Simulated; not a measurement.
Method: DFT PBE, scalar-relativistic, plane waves, PAW. Cutoff 420 eV, Γ-centred meshes of about 0.25 Å⁻¹ or finer for metals and 0.3 Å⁻¹ for insulators (2π included), Gaussian smearing. No spin polarisation.

Temperature and zero-point effects are left out.

Two forms of Sn3F2 were relaxed alike.

1.

```
Sn F
1.0
     2.87860   -1.62916    0.00000
     2.87860    1.62916    0.00000
    -2.26516    0.00000   11.50713
Sn F
3 2
Direct
  0.00000 0.00000 0.50000
  0.63111 0.63111 0.86854
  0.36889 0.36889 0.13146
  0.92358 0.92358 0.30291
  0.07642 0.07642 0.69709
```

2.

```
Sn F
1.0
    -1.88307    1.88307    7.45531
     1.88307   -1.88307    7.45531
     1.88307    1.88307   -7.45531
Sn F
3 2
Direct
  0.35927 0.35927 0.00000
  0.64073 0.64073 0.00000
  0.00000 0.00000 0.00000
  0.75000 0.25000 0.50000
  0.25000 0.75000 0.50000
```

Question: Which is lower in energy, and by how much?

Answer: Cell 1 is lower, by 10 meV/atom. Cell 1 has space group C2/m (No. 12), 21.6 Å³/atom and no gap on its mesh; cell 2 has space group I4/mmm (No. 139), 21.1 Å³/atom and no gap. Counting F atoms around Sn (those within 1.25 times the shortest such distance or 1.15 times the sum of covalent radii; the shortest distance is added where it is long for a bond; a slash parts the counts of unlike sites), cell 1 has Sn 2/2 from 2.6 Å and cell 2 has Sn 4 from 2.5 Å/8 from 4.2 Å. Both come from trial cells of a structure search, whose lowest cell (C2/m, 22.7 Å³/atom) lies 55 meV/atom below the lower of the two.

The k mesh leaves some 4 meV/atom of noise in the energy of each metallic cell. With atoms moved at random, cell 1 (by 55 meV/atom) fell into a lower structure. Cell 2 had no clear such test and can be a saddle point. Some candidate types were left out of the draw beforehand, so a known form may be missing.

Wall times, where recorded: PBE phonon run, 3 min on 3 threads; PBE cell relaxation (3 runs, 5 to 10 atoms), 3.5 to 10 min each on one thread. They ran on Intel Xeon Platinum 8259CL (Skylake/Cascade Lake). Launch command of the longest: `dft run input.yaml --threads 1 --pin off --max-ram 2560MiB --backend cpu --events-out ev --progress --plain --runs-dir out`. Each time covers all that its run computed. The hosts were shared with other jobs. The program was a development build.
